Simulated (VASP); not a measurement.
# Mg2Si in VASP: relaxation of the atoms with r2SCAN

Aim: the relaxation of the atoms of Mg2Si with r2SCAN.

All numbers are computed with VASP 6.6.1; they aren't measurements. Logs are shortened: lines on timing, memory, paths and dates and some standing lists are left out, and cuts for length are marked.

### 1 Starting point

The cell holds a slab with vacuum, 9 atoms: a = 4.474 Å, b = 4.474 Å, c = 23.133 Å, α = 90.00°, β = 90.00°, γ = 120.00°.

The cell was built by a generator and needn't be a form met in nature.

### 2 Relaxation of the atoms, r2SCAN

The input, INCAR:

```
ALGO     = Normal         # electronic algorithm
DIPOL    = 0.5 0.5 0.500
EDIFF    = 1E-6           # SCF threshold, eV
EDIFFG   = -0.01          # ionic threshold
ENCUT    = 520            # plane-wave cutoff, eV
IBRION   = 2              # ionic algorithm
IDIPOL   = 3            
ISIF     = 2              # what is computed and relaxed
ISMEAR   = 0              # smearing method
KPAR     = 2            
LASPH    = True           # aspherical terms in the spheres
LCHARG   = False          # write CHGCAR
LDIPOL   = True         
LMIXTAU  = True         
LREAL    = False          # projectors in reciprocal space
LWAVE    = False          # write WAVECAR
METAGGA  = R2SCAN         # meta-GGA
NELM     = 120            # most SCF steps
NSW      = 90             # ionic steps
PREC     = Accurate       # precision mode
SIGMA    = 0.03           # smearing width, eV
```

The input, KPOINTS:

```
k-points
0
Gamma
  7 7 1
```

The input, POSCAR:

```
Mg2Si
1.0
    4.4740767100      0.0000000000      0.0000000000
   -2.2370384100      3.8746640900      0.0000000000
    0.0000000000      0.0000000000     23.1326029100
Mg Si
6 3
Direct
    0.0000000000      0.0000000000      0.3026032100
    0.3333330000      0.6666670000      0.3815619300
    0.6666670000      0.3333330000      0.4605206400
    0.0000000000      0.0000000000      0.5394793600
    0.3333330000      0.6666670000      0.6184380700
    0.6666670000      0.3333330000      0.6973967900
    0.6666670000      0.3333330000      0.3420804100
    0.3333330000      0.6666670000      0.5000021600
    0.0000000000      0.0000000000      0.6579195900
```

Potentials or basis: VASP PAW PBE potentials, release 64 (Mg, Si).

Command:

```bash
> cat potpaw_PBE.64/Mg/POTCAR potpaw_PBE.64/Si/POTCAR > POTCAR
> mpirun -np 2 vasp_std > vasp.out
```

OUTCAR:

```text
EDIFF = 1E-6
   EDIFFG = -0.01
   ENCUT = 520
   IBRION = 2
   ISIF = 2
   ISMEAR = 0
   LASPH = True
   LREAL = False
   METAGGA = R2SCAN
   NELM = 120
   NSW = 90
   PREC = Accurate

 ion  position               nearest neighbor table
   1  0.000  0.000  0.303-   7 2.74   7 2.74   7 2.74   2 3.16   2 3.16   2 3.16
   2  0.333  0.667  0.382-   7 2.74   7 2.74   7 2.74   8 2.74   3 3.16   3 3.16   1 3.16   1 3.16
                             1 3.16   3 3.16
   3  0.667  0.333  0.461-   8 2.74   8 2.74   8 2.74   7 2.74   2 3.16   2 3.16   4 3.16   4 3.16
                             4 3.16   2 3.16
   4  0.000  0.000  0.539-   8 2.74   8 2.74   8 2.74   9 2.74   5 3.16   3 3.16   5 3.16   5 3.16
                             3 3.16   3 3.16
   5  0.333  0.667  0.618-   8 2.74   9 2.74   9 2.74   9 2.74   4 3.16   6 3.16   6 3.16   4 3.16
                             4 3.16   6 3.16
   6  0.667  0.333  0.697-   9 2.74   9 2.74   9 2.74   5 3.16   5 3.16   5 3.16
   7  0.667  0.333  0.342-   1 2.74   1 2.74   1 2.74   2 2.74   2 2.74   2 2.74   3 2.74
   8  0.333  0.667  0.500-   5 2.74   4 2.74   4 2.74   4 2.74   3 2.74   3 2.74   3 2.74   2 2.74

   9  0.000  0.000  0.658-   6 2.74   6 2.74   6 2.74   5 2.74   5 2.74   5 2.74   4 2.74

  LATTYP: Found a hexagonal cell.
 ALAT       =     4.4740767100
 C/A-ratio  =     5.1703634983

  Lattice vectors:

 A1 = (   4.4740767100,   0.0000000000,   0.0000000000)
 A2 = (  -2.2370384100,   3.8746640900,   0.0000000000)
 A3 = (   0.0000000000,   0.0000000000,  23.1326029100)

Analysis of symmetry for initial positions (statically):
=====================================================================
 Subroutine PRICEL returns:
 Original cell was already a primitive cell.

 Routine SETGRP: Setting up the symmetry group for a
 hexagonal supercell.

 Subroutine GETGRP returns: Found 12 space group operations
 (whereof  6 operations were pure point group operations)
 out of a pool of 24 trial point group operations.

The static configuration has the point symmetry C_3v.
 The point group associated with its full space group is D_3d.

Analysis of symmetry for dynamics (positions and initial velocities):
=====================================================================
 Subroutine PRICEL returns:
 Original cell was already a primitive cell.

 Routine SETGRP: Setting up the symmetry group for a
 hexagonal supercell.

[... 148 lines left out ...]
  ext. energy  EPLUGINS =         0.00000000
  ---------------------------------------------------
  free energy    TOTEN  =       -51.44271297 eV

  energy without entropy =      -51.44271297  energy(sigma->0) =      -51.44271297

------------------------ aborting loop because EDIFF is reached ----------------------------------------

  FORCE on cell =-STRESS in cart. coord.  units (eV):
  Direction    XX          YY          ZZ          XY          YZ          ZX
  --------------------------------------------------------------------------------------
  -------------------------------------------------------------------------------------
  Total       -2.3231316     -2.3231316     -1.1551548      0.0000000      0.0000000     -0.0000000
  in kB       -9.2815904     -9.2815904     -4.6151815      0.0000001      0.0000000     -0.0000000
  external PRESSURE =      -7.7261208 kB  Pullay stress =       0.0000000 kB
[... 110 lines left out ...]
  FREE ENERGIE OF THE ION-ELECTRON SYSTEM (eV)
  ---------------------------------------------------
  free  energy   TOTEN  =       -51.5696182618 eV

  energy  without entropy=      -51.5696182618  energy(sigma->0) =      -51.56961826

[... ionic steps 4 to 9 ...]

--------------------------------------- Ionic step       10  -------------------------------------------

 number of electron      23.9999999 magnetization

------------------------ aborting loop because EDIFF is reached ----------------------------------------

 vacuum level on the upper side and lower side of the slab       (xc-potential included)        -0.004        -0.003

  FORCE on cell =-STRESS in cart. coord.  units (eV):
  Direction    XX          YY          ZZ          XY          YZ          ZX
  --------------------------------------------------------------------------------------
  -------------------------------------------------------------------------------------
  Total       -1.3188888     -1.3188888     -0.3559823      0.0000000     -0.0000000     -0.0000000
  in kB       -5.2693469     -5.2693469     -1.4222534      0.0000001     -0.0000000     -0.0000000
  external PRESSURE =      -3.9869824 kB  Pullay stress =       0.0000000 kB
[... 73 lines left out ...]
--------------------------------------- Ionic step       12  -------------------------------------------

 number of electron      23.9999999 magnetization

 dipolmoment           0.000000      0.000000     -0.000211 electrons x Angstroem

 Free energy of the ion-electron system (eV)
  ---------------------------------------------------
  ext. energy  EPLUGINS =         0.00000000
  ---------------------------------------------------
  free energy    TOTEN  =       -51.58634483 eV

  energy without entropy =      -51.58634483  energy(sigma->0) =      -51.58634483

 E-fermi :   0.0616     XC(G=0):  -4.9494

 val. band max:       -0.1069483516   @ k =   0.0000   0.0000   0.0000
 cond. band min:       0.7889294633   @ k =   0.4286  -0.0000   0.0000
 fundamental gap:      0.8958778149
 Fermi energy:         0.0615833470

 k-point     1 :       0.0000    0.0000    0.0000
  band No.  band energies     occupation
      1      -9.3512      2.00000
      2      -8.8564      2.00000
      3      -8.2670      2.00000
      4      -4.1969      2.00000
      5      -2.6256      2.00000
      6      -1.0690      2.00000
[... 139 lines left out ...]
      6      -3.8110      2.00000
[... 9 lines left out ...]
     16       2.6823      0.00000
     17       3.7179      0.00000

------------------------ aborting loop because EDIFF is reached ----------------------------------------

 vacuum level on the upper side and lower side of the slab       (xc-potential included)         0.006         0.008

  FORCE on cell =-STRESS in cart. coord.  units (eV):
  Direction    XX          YY          ZZ          XY          YZ          ZX
  --------------------------------------------------------------------------------------
  -------------------------------------------------------------------------------------
  Total       -1.2032082     -1.2032082     -0.0172444      0.0000000     -0.0000000     -0.0000000
  in kB       -4.8071690     -4.8071690     -0.0688964      0.0000001     -0.0000000     -0.0000000
  external PRESSURE =      -3.2277448 kB  Pullay stress =       0.0000000 kB
[... 24 lines left out ...]
  FREE ENERGIE OF THE ION-ELECTRON SYSTEM (eV)
  ---------------------------------------------------
  free  energy   TOTEN  =       -51.5863448255 eV

  energy  without entropy=      -51.5863448255  energy(sigma->0) =      -51.58634483

 reached required accuracy - stopping structural energy minimisation

 vacuum level on the upper side and lower side of the slab         3.305         3.306
```

OSZICAR:

```text
N       E                     dE             d eps       ncg     rms          rms(c)
DAV:   1     0.547644473133E+02    0.54764E+02   -0.72830E+03   272   0.996E+02
DAV:   2    -0.480592443252E+02   -0.10282E+03   -0.10089E+03   369   0.142E+02
DAV:   3    -0.556912077879E+02   -0.76320E+01   -0.75552E+01   358   0.396E+01
[... 196 lines left out ...]
DAV:   4    -0.515863207962E+02   -0.54504E-04   -0.18617E-05   286   0.258E-02    0.462E-03
DAV:   5    -0.515863364409E+02   -0.15645E-04   -0.45702E-06   305   0.152E-02    0.227E-03
DAV:   6    -0.515863417354E+02   -0.52945E-05   -0.81724E-06   275   0.224E-02    0.988E-04
DAV:   7    -0.515863454063E+02   -0.36710E-05   -0.32549E-06   242   0.196E-02    0.565E-04
DAV:   8    -0.515863448255E+02    0.58080E-06   -0.20682E-06   244   0.150E-02
  12 F= -.51586345E+02 E0= -.51586345E+02  d E =-.160582E-02
```

CONTCAR:

```text
Mg2Si
   1.00000000000000
     4.4740767100000003    0.0000000000000000    0.0000000000000000
    -2.2370384099999998    3.8746640900000000    0.0000000000000000
     0.0000000000000000    0.0000000000000000   23.1326029099999992
  Mg              Si
     6     3
Direct
     0.0000000000000000    0.0000000000000000    0.3108053934526141
     0.3333330000000032    0.6666669999999968    0.3822830568973657
     0.6666669999999968    0.3333330000000032    0.4599258458143934
     1.0000000000000000    0.0000000000000000    0.5400741541856066
     0.3333330000000032    0.6666669999999968    0.6177169431026341
     0.6666669999999968    0.3333330000000032    0.6891946065473857
     0.6666669999999968    0.3333330000000032    0.3396581110593107
     0.3333330000000032    0.6666669999999968    0.5000021600000011
     0.0000000000000000    0.0000000000000000    0.6603418889406891

  0.00000000E+00  0.00000000E+00  0.00000000E+00
  0.00000000E+00  0.00000000E+00  0.00000000E+00
  0.00000000E+00  0.00000000E+00  0.00000000E+00
  0.00000000E+00  0.00000000E+00  0.00000000E+00
  0.00000000E+00  0.00000000E+00  0.00000000E+00
  0.00000000E+00  0.00000000E+00  0.00000000E+00
  0.00000000E+00  0.00000000E+00  0.00000000E+00
  0.00000000E+00  0.00000000E+00  0.00000000E+00
  0.00000000E+00  0.00000000E+00  0.00000000E+00
```

Wall time 17 min (2 MPI ranks of Intel Xeon 6975P-C (Granite Rapids), shared host); peak memory 0.67 GiB.

What came out:

* Free energy: -51.5863 eV
* Energy gained by relaxing: 16.0 meV/atom
* Ionic steps: 12
* Largest force after relaxing: 0.004 eV/Å
* Band gap on the k mesh: 0.90 eV, indirect (least direct gap 1.72 eV)

Forces on the atoms (eV/Å):
```
Mg   0.000  0.000  0.000
Mg   0.000  0.000 -0.004
Mg   0.000  0.000  0.000
Mg   0.000  0.000  0.000
Mg   0.000  0.000  0.004
Mg   0.000  0.000  0.000
Si   0.000  0.000  0.004
Si   0.000  0.000  0.000
Si   0.000  0.000 -0.004
```

Step by step:
```
step  energy change (eV)  largest force (eV/Å)  pressure (GPa)
   1              0.0000                0.6254           -0.77
   2             -0.0581                0.4851           -0.74
   3             -0.1269                0.1761           -0.63
   4             -0.1273                0.1845           -0.62
   5             -0.1339                0.0885           -0.58
   6             -0.1371                0.0757           -0.53
   7             -0.1372                0.0778           -0.53
   8             -0.1389                0.0527           -0.50
   9             -0.1419                0.0390           -0.42
  10             -0.1420                0.0494           -0.40
  11             -0.1435                0.0178           -0.35
  12             -0.1436                0.0040           -0.32
```

Final structure:
```yaml
crystal:
  lattice:
    - [4.47408, 0.00000, 0.00000]
    - [-2.23704, 3.87466, 0.00000]
    - [0.00000, 0.00000, 23.13260]
  atoms:
    - { symbol: Mg, position: [0.00000, 0.00000, 0.31081] }
    - { symbol: Mg, position: [0.33333, 0.66667, 0.38228] }
    - { symbol: Mg, position: [0.66667, 0.33333, 0.45993] }
    - { symbol: Mg, position: [0.00000, 0.00000, 0.54007] }
    - { symbol: Mg, position: [0.33333, 0.66667, 0.61772] }
    - { symbol: Mg, position: [0.66667, 0.33333, 0.68919] }
    - { symbol: Si, position: [0.66667, 0.33333, 0.33966] }
    - { symbol: Si, position: [0.33333, 0.66667, 0.50000] }
    - { symbol: Si, position: [0.00000, 0.00000, 0.66034] }
```

Caveat: the PAW data sets were made with another functional, which shifts forces and pressure a little. r2SCAN opens gaps a little over a GGA but as a rule still falls short of measured ones.
